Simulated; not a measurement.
## Field gradients at the nuclei in SnS at a changed volume

The cell is a COD entry, relaxed with PBE at fixed cell and then changed (volume scaled by 0.94, ions relaxed).

Space group Pnma (No. 62); a = 11.0889, b = 3.9673, c = 4.1554 Å.

| site | Wyckoff | site symmetry | x | y | z |
| --- | --- | --- | --- | --- | --- |
| Sn | 4c | .m. | 0.1181 | 0.2500 | 0.0959 |
| S | 4c | .m. | 0.8537 | 0.2500 | 0.4744 |

One atom of each set is listed.

The numbers come from a DFT calculation (PBE, plane waves and PAW, scalar-relativistic, 420 eV cutoff, Γ-centred 4×11×10 k-points, Fermi–Dirac smearing 0.02 eV).

C_Q = eQV_zz/h, which is 24.18 MHz for Q = 1 b and V_zz = 10²¹ V/m²; η = (V_xx − V_yy)/V_zz.

S-33: I = 3/2, Q = -69.40 mb. Nuclear quadrupole moments: year-2017 set (Pyykkö).

```csv
site,atoms,first shell,V_zz (10²¹ V/m²),η,C_Q (MHz)
Sn,4,3 S at 2.63–2.69 Å; also 3 S at 3.11–3.33 Å,-10.79,0.32,–
S,4,3 Sn at 2.63–2.69 Å; also 3 Sn at 3.11–3.33 Å,-2.27,0.03,3.80
```

Sn has no stable isotope with a ground-state quadrupole moment in the table, so no C_Q is given.

Without spin–orbit coupling (the program notes it for Sn) the gradients can shift by some per cent, and by up to a factor of two, as the program warns. With a gap of 0.4 eV on this mesh, the gradients can still move by some per cent as the k-mesh gets denser.

The relaxation (5 steps) took 3 min of wall time (3 min of CPU time) and 1 GiB at its peak, on 1 thread of Intel Xeon Platinum 8488C (Sapphire Rapids) (x86_64; 16 cores open to the job, memory cap 3.0 GiB, no GPU), a shared host with a load of 0.5 a core.
